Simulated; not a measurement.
The elements of this relaxed trial crystal are hidden behind letters.

```
lattice vectors (Å)
   6.0473   -1.4913    0.0000
   6.0473    1.4913    0.0000
  -1.3539    0.0000    5.5574
fractional positions
X 0.6567 0.6567 0.3139
X 0.0920 0.0920 0.7971
X 0.9127 0.9127 0.2078
Z 0.3430 0.3430 0.6839
Q 0.4948 0.4948 0.2576
Q 0.5103 0.5103 0.7455
Q 0.1699 0.1699 0.5617
Q 0.8242 0.8242 0.4229
Q 0.8388 0.8388 0.9005
Q 0.1576 0.1576 0.1091
```

Computed with DFT PBE, scalar-relativistic, plane waves, PAW. Plane waves to 420 eV, an 8×8×4 mesh through Γ for the 10-atom cell and 0.02 eV Gaussian smearing; no spin polarisation.

| Item | Value |
| --- | --- |
| Space group | Cm (No. 8) |
| Conventional cell | a = 12.095 Å, b = 2.983 Å, c = 5.720 Å, β = 103.7° |
| Volume per atom | 10.02 Å³ |
| Density | 4.09 g/cm³ |
| Formation energy | −2.669 eV/atom |
| Gap on the 8×8×4 mesh of the 10-atom cell | 3.69 eV |

Energies are uncorrected and count from the elements' standard states at the same level.

Question: X is a p-block element of period 3, Z is a p-block element of period 4 and Q is a p-block element of period 2. Which elements are they?

Answer: X = Al, Z = Ga, Q = O, so the formula is Al3GaO6. Density times volume gives a mean mass of 4.09 × 10.02/1.6605 = 24.7 u per atom, and this set has 24.7 u. Al on its first site is surrounded by 6 O at 1.90–2.04 Å; Ga has 6 O at 1.95–2.08 Å; O on its first site has 2 Al at 1.78 Å and 1 Al at 1.91 Å; 7 more sites not described. Other sets within the hints have nearly the same mass, so mass alone doesn't settle it; this one was computed.

Kohn–Sham gaps at this level usually fall short of measured ones. A later test with randomly moved atoms came back to the same energy, though modes that don't fit the test's cell weren't probed.

Wall time of the runs with 10 atoms in the input, where recorded: PBE single point, 4.4 s; PBE cell relaxation (2 runs), 20 to 45 s each. They ran on 4 threads of Arm Neoverse V2. Launch command: `dft run input.yaml --threads 4 --pin off --max-ram 8192MiB --backend cpu --events-out ev --progress --plain --runs-dir out`. Each time covers all that its run computed. The hosts were shared, so the times are rough. The program was a development build.
